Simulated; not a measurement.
All numbers below come from DFT PBE, scalar-relativistic, plane waves, PAW. All cells share a 420 eV cutoff and Γ-centred k meshes spaced at most about 0.3 Å⁻¹ (about 0.25 or finer for metals, 2π included). Collinear spin in cells that started with moments and kept them past the coarse steps, no spin elsewhere.

Temperature and zero-point effects are left out. All come from trial cells, and lower structures may exist.

Task: Which of these relaxed structures of Ru2Pt is the lowest in energy?
A.

```
CELL_PARAMETERS angstrom
4.49999 0.00000 0.00000
0.00000 4.49999 0.00000
0.00000 0.00000 2.65022
ATOMIC_POSITIONS crystal
Ru 0.00000 0.50000 0.50000
Ru 0.50000 0.00000 0.50000
Pt 0.00000 0.00000 0.00000
```

B.

```
CELL_PARAMETERS angstrom
2.72710 0.00000 0.00000
-1.36355 2.36174 0.00000
0.00000 0.00000 6.72696
ATOMIC_POSITIONS crystal
Ru 0.33333 0.66667 0.34717
Ru 0.66667 0.33333 0.65283
Pt 0.00000 0.00000 0.00000
```

C.

```
CELL_PARAMETERS angstrom
4.34907 0.00000 0.00000
-2.17454 3.76641 0.00000
0.00000 0.00000 2.69639
ATOMIC_POSITIONS crystal
Ru 0.33333 0.66667 0.50000
Ru 0.66667 0.33333 0.50000
Pt 0.00000 0.00000 0.00000
```

D.

```
CELL_PARAMETERS angstrom
-2.18260 2.18260 2.72441
2.18260 -2.18260 2.72441
2.18260 2.18260 -2.72441
ATOMIC_POSITIONS crystal
Ru 0.75000 0.25000 0.50000
Ru 0.25000 0.75000 0.50000
Pt 0.00000 0.00000 0.00000
```

Result: B. It has Ru and Pt ordered on fcc sites, space group P-3m1 (No. 164); the next, C, with space group P6/mmm (No. 191), lies 240 meV/atom higher. Counting all near atoms (those within 1.25 times the shortest distance at each site), the lowest has Ru 12, Pt 12 and the next has Ru 11, Pt 14.

These runs have no spin–orbit coupling, which can matter for Pt. With atoms moved at random, P-3m1 came back. Other cells relaxed within their symmetry can be saddle points. Some candidate types were left out of the draw beforehand, so a known form may be missing.

Time and hardware: 4 of the runs behind this (PBE cell relaxation; inputs of 3 atoms) took 52 s to 5 min of wall time each, on one thread of Intel Xeon Platinum 8488C (Sapphire Rapids). Launch command: `dft run input.yaml --threads 1 --pin off --max-ram 2560MiB --backend cpu --events-out ev --progress --plain --runs-dir out`. The hosts were shared with other jobs. The program was a development build.
